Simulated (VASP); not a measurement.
# InGaAs2 (R3m) in VASP: settings compared

One crystal, InGaAs2, is run at these levels: LDA, PBEsol; tasks: relaxation of cell and atoms.

All numbers are computed with VASP 6.6.1; they aren't measurements. Logs are shortened: lines on timing, memory, paths and dates and some standing lists are left out, and cuts for length are marked.

## (1) The structure

It takes space group R3m (No. 160, trigonal). The conventional cell has a = 4.192 Å, b = 4.192 Å, c = 20.537 Å, α = 90.00°, β = 90.00°, γ = 120.00°. Ga (site symmetry 3m) has 4 As at 2.57 Å as nearest neighbours. Around In (site symmetry 3m) lie 4 As at 2.57 Å. As (site symmetry 3m) has 1 Ga at 2.57 Å and 3 In at 2.57 Å as nearest neighbours. As (site symmetry 3m) is surrounded by 1 In at 2.57 Å and 3 Ga at 2.57 Å.

The cell comes from a database or a generator and needn't be the stable form of this composition.

## (2) Relaxation of cell and atoms, LDA

Input file INCAR:

```
SYSTEM = InGaAs2
  ALGO = Normal
  EDIFF = 1E-7
  EDIFFG = -0.01
  ENCUT = 300
  GGA = CA
  IBRION = 2
  ISIF = 3
  ISMEAR = 0
  LASPH = .True.
  LCHARG = .False.
  LREAL = .False.
  LWAVE = .False.
  NELM = 80
  NSW = 60
  PREC = Accurate
  SIGMA = 0.02
```

Input file KPOINTS:

```
k-points
0
Gamma
  5 5 5
  0 0 0
```

Input file POSCAR:

```
InGaAs2
1.0
    0.0000000000     -2.9643263600     -2.9643263600
   -2.9643263600      0.0000000000     -2.9643263600
    2.9643263600      2.9643263600     -5.9286527100
Ga In As
1 1 2
Direct
    0.6250000000      0.6250000000      0.1250000000
    0.1250000000      0.1250000000      0.6250000000
    0.5000000000      0.5000000000      0.5000000000
    0.0000000000      0.0000000000      0.0000000000
```

Potentials or basis: VASP PAW LDA potentials, release 64 (Ga_d, In_d, As).

The run is started by

```console
$ cat potpaw_LDA.64/Ga_d/POTCAR potpaw_LDA.64/In_d/POTCAR potpaw_LDA.64/As/POTCAR > POTCAR
$ mpirun -np 1 vasp_std > vasp.out
```

OUTCAR:

```text
SYSTEM = InGaAs2
   EDIFF = 1E-7
   EDIFFG = -0.01
   ENCUT = 300
   GGA = CA
   IBRION = 2
   ISIF = 3
   ISMEAR = 0
   LASPH = .True.
   LREAL = .False.
   NELM = 80
   NSW = 60
   PREC = Accurate

 ion  position               nearest neighbor table
   1  0.625  0.625  0.125-   3 2.57   4 2.57   4 2.57   4 2.57
   2  0.125  0.125  0.625-   4 2.57   3 2.57   3 2.57   3 2.57
   3  0.500  0.500  0.500-   1 2.57   2 2.57   2 2.57   2 2.57
   4  0.000  0.000  0.000-   2 2.57   1 2.57   1 2.57   1 2.57

  LATTYP: Found a trigonal (rhomboedric) cell.
 ALAT       =     7.2610870090
 COS(alpha) =     0.8333333331

  Lattice vectors:

 A1 = (   2.9643263600,   5.9286527200,  -2.9643263500)
 A2 = (   5.9286527200,   2.9643263600,  -2.9643263500)
 A3 = (   2.9643263600,   2.9643263600,  -5.9286527100)

Analysis of symmetry for initial positions (statically):
=====================================================================
 Subroutine PRICEL returns:
 Original cell was already a primitive cell.

 Routine SETGRP: Setting up the symmetry group for a
 trigonal (rhombohedral) supercell.

 Subroutine GETGRP returns: Found  6 space group operations
 (whereof  6 operations were pure point group operations)
 out of a pool of 12 trial point group operations.

The static configuration has the point symmetry C_3v.

Analysis of symmetry for dynamics (positions and initial velocities):
=====================================================================
 Subroutine PRICEL returns:
 Original cell was already a primitive cell.

 Routine SETGRP: Setting up the symmetry group for a
 trigonal (rhombohedral) supercell.

 Subroutine GETGRP returns: Found  6 space group operations
 (whereof  6 operations were pure point group operations)
 out of a pool of 12 trial point group operations.

The dynamic configuration has the point symmetry C_3v.

 Subroutine INISYM returns: Found  6 space group operations
 (whereof  6 operations are pure point group operations),
 and found     1 'primitive' translations

----------------------------------------------------------------------------------------

                                     Primitive cell

  volume of cell :     104.1929

  direct lattice vectors                    reciprocal lattice vectors
     0.000000000 -2.964326360 -2.964326360     0.084336193 -0.253008579 -0.084336193
    -2.964326360  0.000000000 -2.964326360    -0.253008579  0.084336193 -0.084336193
     2.964326360  2.964326360 -5.928652710     0.084336193  0.084336193 -0.084336193

  length of vectors
     4.192190542  4.192190542  7.261087005     0.279711508  0.279711508  0.146074571

  position of ions in fractional coordinates (direct lattice)
     0.625000000  0.625000000  0.125000000
     0.125000000  0.125000000  0.625000000
     0.500000000  0.500000000  0.500000000
     0.000000000  0.000000000  0.000000000

  ion indices of the primitive-cell ions
   primitive index   ion index
                 1           1
                 2           2
                 3           3
                 4           4

----------------------------------------------------------------------------------------

 KPOINTS: k-points

Automatic generation of k-mesh.
 Grid dimensions read from file:
 generate k-points for:    5    5    5

 Generating k-lattice:

  Cartesian coordinates                     Fractional coordinates (reciprocal lattice)
     0.016867239 -0.050601716 -0.016867239     0.200000000  0.000000000 -0.000000000
    -0.050601716  0.016867239 -0.016867239     0.000000000  0.200000000 -0.000000000
     0.016867239  0.016867239 -0.016867239     0.000000000  0.000000000  0.200000000

  Length of vectors
     0.055942302  0.055942302  0.029214914

  Shift w.r.t. Gamma in fractional coordinates (k-lattice)
     0.000000000  0.000000000  0.000000000

 Subroutine IBZKPT returns following result:
 ===========================================

 Found     19 irreducible k-points:

 Following reciprocal coordinates:
            Coordinates               Weight
  0.000000  0.000000  0.000000      1.000000
  0.200000  0.000000  0.000000      6.000000
  0.400000  0.000000  0.000000      6.000000
  0.200000  0.200000 -0.000000      6.000000
  0.400000  0.200000  0.000000     12.000000
 -0.400000  0.200000 -0.000000     12.000000
[... 11 lines left out ...]
  0.000000  0.000000  0.400000      2.000000
 -0.200000  0.000000  0.400000      6.000000
   k-points           NKPTS =     19   k-points in BZ     NKDIM =     19   number of bands    NBANDS=     22
   number of dos      NEDOS =    301   number of ions     NIONS =      4
   total plane-waves  NPLWV =  24192
   dimension x,y,z NGX =    24 NGY =   24 NGZ =   42
   dimension x,y,z NGXF=    48 NGYF=   48 NGZF=   84
   ions per type =               1   1   2
   NGX,Y,Z   is equivalent  to a cutoff of   9.52,  9.52,  9.62 a.u.
   NGXF,Y,Z  is equivalent  to a cutoff of  19.03, 19.03, 19.23 a.u.
 SYSTEM =  InGaAs2
   PREC   = accura    normal or accurate (medium, high low for compatibility)
   ISTART =      0    job   : 0-new  1-cont  2-samecut
   ICHARG =      2    charge: 1-file 2-atom 10-const
   ISPIN  =      1    spin polarized calculation?
   LNONCOLLINEAR =      F non collinear calculations
   LSORBIT =      F    spin-orbit coupling
   LASPH  =      T    aspherical Exc in radial PAW
   ENCUT  =  300.0 eV  22.05 Ry    4.70 a.u.   5.92  5.92 10.25*2*pi/ulx,y,z
   NELM   =     80;   NELMIN=  2; NELMDL= -5     # of ELM steps
   EDIFF  = 0.1E-06   stopping-criterion for ELM
   LREAL  =      F    real-space projection
   EDIFFG = -.1E-01   stopping-criterion for IOM
   NSW    =     60    number of steps for IOM
   IBRION =      2    ionic relax: 0-MD 1-quasi-New 2-CG
   NFREE  =      1    steps in history (QN), initial steepest desc. (CG)
   ISIF   =      3    stress and relaxation
   ISYM   =      2    0-nonsym 1-usesym 2-fastsym
   POTIM  = 0.5000    time-step for ionic-motion
   TEBEG  =    0.0;   TEEND  =   0.0 temperature during run
   PSTRESS=    0.0 pullay stress
   NELECT =      36.0000    total number of electrons
   NUPDOWN=      -1.0000    fix difference up-down
   EMIN   =  10.00;   EMAX   =-10.00  energy-range for DOS
   EFERMI =   0.00;   METHOD = LEGACY
   ISMEAR =     0;   SIGMA  =   0.02  broadening in eV -4-tet -1-fermi 0-gaus
   EFERMI_NEDOS =   21; number of points for ismear=-14 and -15
   IALGO  =     38    algorithm
   IMIX   =      4    mixing-type and parameters
     AMIX     =   0.40;   BMIX     =  1.00
     AMIX_MAG =   1.60;   BMIX_MAG =  1.00
  volume/ion in A,a.u.               =      26.05       175.78
  Fermi-wavevector in a.u.,A,eV,Ry     =   1.148761  2.170843 17.954951  1.319652
  Thomas-Fermi vector in A             =   2.285434
   LORBIT       =      0    0 simple, 1 ext, 2 COOP (PROOUT), +10 PAW based schemes
   GGA     = CA    functional components
   LHFCALC =     F    Hartree Fock is set to
   AEXX    =    0.0000 exact exchange contribution
   IVDW    =     0    specifies the selected vdW correction
   LEPSILON=     F    determine dielectric tensor
   LRPA    =     F    only Hartree local field effects (RPA)
 conjugate gradient relaxation of ions
 non-spin polarized calculation
 Gauss-broadening in eV      SIGMA  =   0.02
  energy-cutoff  :      300.00
  volume of cell :      104.19
 maximum number of plane-waves:      1240
   NGX = 11   NGY = 11   NGZ = 21

--------------------------------------- Ionic step        1  -------------------------------------------

 number of electron      35.9999981 magnetization

 Free energy of the ion-electron system (eV)
  ---------------------------------------------------
  ext. energy  EPLUGINS =         0.00000000
  ---------------------------------------------------
  free energy    TOTEN  =       -18.34616177 eV

  energy without entropy =      -18.34593858  energy(sigma->0) =      -18.34605018

 E-fermi :   3.7797     XC(G=0):  -9.4824

 val. band max:        3.7775986443   @ k =   0.0000   0.0000   0.0000
 cond. band min:       4.3016811818   @ k =   0.0000   0.0000   0.2000
 fundamental gap:      0.5240825374
 Fermi energy:         3.7796902038

 k-point     1 :       0.0000    0.0000    0.0000
  band No.  band energies     occupation
      1     -11.0722      2.00000
      2     -11.0393      2.00000
      3     -11.0393      2.00000
      4     -10.9971      2.00000
      5     -10.9971      2.00000
      6     -10.7137      2.00000
[... 571 lines left out ...]
  FREE ENERGIE OF THE ION-ELECTRON SYSTEM (eV)
  ---------------------------------------------------
  free  energy   TOTEN  =       -18.4674887338 eV

  energy  without entropy=      -18.4672421295  energy(sigma->0) =      -18.46736543

[... ionic steps 4 to 7 ...]

--------------------------------------- Ionic step        8  -------------------------------------------

 number of electron      36.0000008 magnetization

------------------------ aborting loop because EDIFF is reached ----------------------------------------

  FORCE on cell =-STRESS in cart. coord.  units (eV):
  Direction    XX          YY          ZZ          XY          YZ          ZX
  --------------------------------------------------------------------------------------
  -------------------------------------------------------------------------------------
  Total       -0.0140247     -0.0140247     -0.0140247      0.0084701     -0.0084701     -0.0084701
  in kB       -0.2271043     -0.2271043     -0.2271043      0.1371571     -0.1371571     -0.1371571
  external PRESSURE =      -0.2271043 kB  Pullay stress =       0.0000000 kB
[... 61 lines left out ...]
  energy  without entropy=      -18.4996147194  energy(sigma->0) =      -18.49970499

--------------------------------------- Ionic step       10  -------------------------------------------

 number of electron      36.0000009 magnetization

 Free energy of the ion-electron system (eV)
  ---------------------------------------------------
  ext. energy  EPLUGINS =         0.00000000
  ---------------------------------------------------
  free energy    TOTEN  =       -18.49984000 eV

  energy without entropy =      -18.49965946  energy(sigma->0) =      -18.49974973

 E-fermi :   4.3557     XC(G=0):  -9.7117

 val. band max:        4.3556821121   @ k =   0.0000   0.0000   0.0000
 cond. band min:       4.3556828883   @ k =   0.0000   0.0000   0.0000
 fundamental gap:      0.0000007763
 Fermi energy:         4.3556825002

 k-point     1 :       0.0000    0.0000    0.0000
  band No.  band energies     occupation
      1     -10.7804      2.00000
      2     -10.7168      2.00000
      3     -10.7168      2.00000
      4     -10.6617      2.00000
      5     -10.6617      2.00000
      6     -10.1538      2.00000
[... 495 lines left out ...]
  FREE ENERGIE OF THE ION-ELECTRON SYSTEM (eV)
  ---------------------------------------------------
  free  energy   TOTEN  =       -18.4998399974 eV

  energy  without entropy=      -18.4996594568  energy(sigma->0) =      -18.49974973

 reached required accuracy - stopping structural energy minimisation
```

It took 42 s on 1 thread of Intel Xeon 6975P-C (Granite Rapids), shared host; peak memory 0.15 GiB.

These settings aren't checked as converged: the numbers below hold their error.

Results:

```
Free energy                            : -18.4998 eV
Relaxed volume                         : 24.72 Å³/atom
Relaxed cell                           : a = 4.120 Å, b = 4.120 Å, c = 7.134 Å, α = 73.21°, β = 73.21°, γ = 60.00°
Space group after relaxing (to 0.05 Å) : R3m (No. 160)
Energy gained by relaxing              : 38.4 meV/atom
Ionic steps                            : 10
Largest force after relaxing           : 0.009 eV/Å
Band gap on the k mesh                 : none (metal or under the smearing width)
```

Caveat: the cutoff is under 1.25 times the usual one of these potentials, so pressure, stress and relaxed cells hold a basis-set (Pulay) error.

## (3) Relaxation of cell and atoms, PBEsol

Input file INCAR:

```
  PREC = Accurate
  ENCUT = 600
  EDIFF = 1E-6
  ISMEAR = 0
  SIGMA = 0.02
  LREAL = F
  LASPH = T
  NELM = 60
  ALGO = Normal
  ISIF = 3
  LWAVE = F
  LCHARG = F
  GGA = PS
  IBRION = 2
  NSW = 60
  EDIFFG = -0.005
```

Input file KPOINTS:

```
regular mesh
0
Gamma
  3 3 3
```

POSCAR is that of step 2.

Potentials or basis: VASP PAW PBE potentials, release 64 (Ga_d, In_d, As).

The run is started by

```console
$ cat potpaw_PBE.64/Ga_d/POTCAR potpaw_PBE.64/In_d/POTCAR potpaw_PBE.64/As/POTCAR > POTCAR
$ mpirun -np 1 vasp_std > vasp.out
```

Run time: 2.8 min. Hardware: 1 thread of Intel Xeon Platinum 8259CL at 2.50GHz (Skylake/Cascade Lake), shared host; peak memory 0.28 GiB.

It converged, with:

* Free energy: -16.9641 eV
* Relaxed volume: 25.81 Å³/atom
* Relaxed cell: a = 4.236 Å, b = 4.236 Å, c = 7.078 Å, α = 72.59°, β = 72.59°, γ = 60.00°
* Space group after relaxing (to 0.05 Å): R3m (No. 160)
* Energy gained by relaxing: 35.4 meV/atom
* Ionic steps: 13
* Pressure after relaxing: 0.0 GPa
* Largest force after relaxing: 0.004 eV/Å
* Band gap on the k mesh: 0.18 eV, direct

Forces in eV/Å, atoms in the order of the input:
```
Ga   0.000  0.000  0.000
In  -0.001 -0.001  0.001
As   0.002  0.002 -0.002
As  -0.001 -0.001  0.001
```

The path:
| step | energy change (eV) | largest force (eV/Å) | pressure (GPa) | volume (Å³) |
| --- | --- | --- | --- | --- |
| 1 | 0.0000 | 1.1526 | 0.28 | 104.19 |
| 2 | -0.0995 | 0.6651 | -0.46 | 104.86 |
| 3 | -0.1173 | 0.4232 | -0.80 | 105.29 |
| 4 | -0.1361 | 0.1940 | 0.02 | 103.26 |
| 5 | -0.1361 | 0.2033 | -0.03 | 103.33 |
| 6 | -0.1399 | 0.0728 | 0.13 | 103.07 |
| 7 | -0.1408 | 0.0254 | 0.21 | 102.87 |
| 8 | -0.1411 | 0.0543 | -0.13 | 103.47 |
| 9 | -0.1413 | 0.0401 | -0.04 | 103.25 |
| 10 | -0.1414 | 0.0180 | 0.03 | 103.20 |
| 11 | -0.1414 | 0.0090 | 0.03 | 103.18 |
| 12 | -0.1414 | 0.0082 | -0.03 | 103.26 |
| 13 | -0.1414 | 0.0038 | 0.01 | 103.22 |

Final structure:
```yaml
crystal:
  lattice:
    - [0.00000, -2.99532, -2.99532]
    - [-2.99532, 0.00000, -2.99532]
    - [2.83657, 2.83657, -5.83190]
  atoms:
    - { symbol: Ga, position: [0.62661, 0.62661, 0.12016] }
    - { symbol: In, position: [0.12546, 0.12546, 0.62363] }
    - { symbol: As, position: [0.50424, 0.50424, 0.48728] }
    - { symbol: As, position: [0.99369, 0.99369, 0.01893] }
```

Levels at points of the mesh, in eV from the valence-band top:
| k point | band 14 | band 15 | band 16 | band 17 | band 18 | band 19 | band 20 | band 21 | band 22 |
| --- | --- | --- | --- | --- | --- | --- | --- | --- | --- |
| (0.00, 0.00, 0.00) | -1.24 | -1.24 | -0.56 | 0.00 | 0.00 | 0.18 | 0.76 | 3.57 | 3.57 |

Caveat: the k mesh is coarse (spacing up to 0.59 Å⁻¹), so the values aren't converged; the PAW data sets were made with another functional, which shifts forces and pressure a little; spin-orbit coupling is left out, which moves the levels of the heavy elements; an odd mesh through Γ misses points on the zone boundary, where band edges often lie.
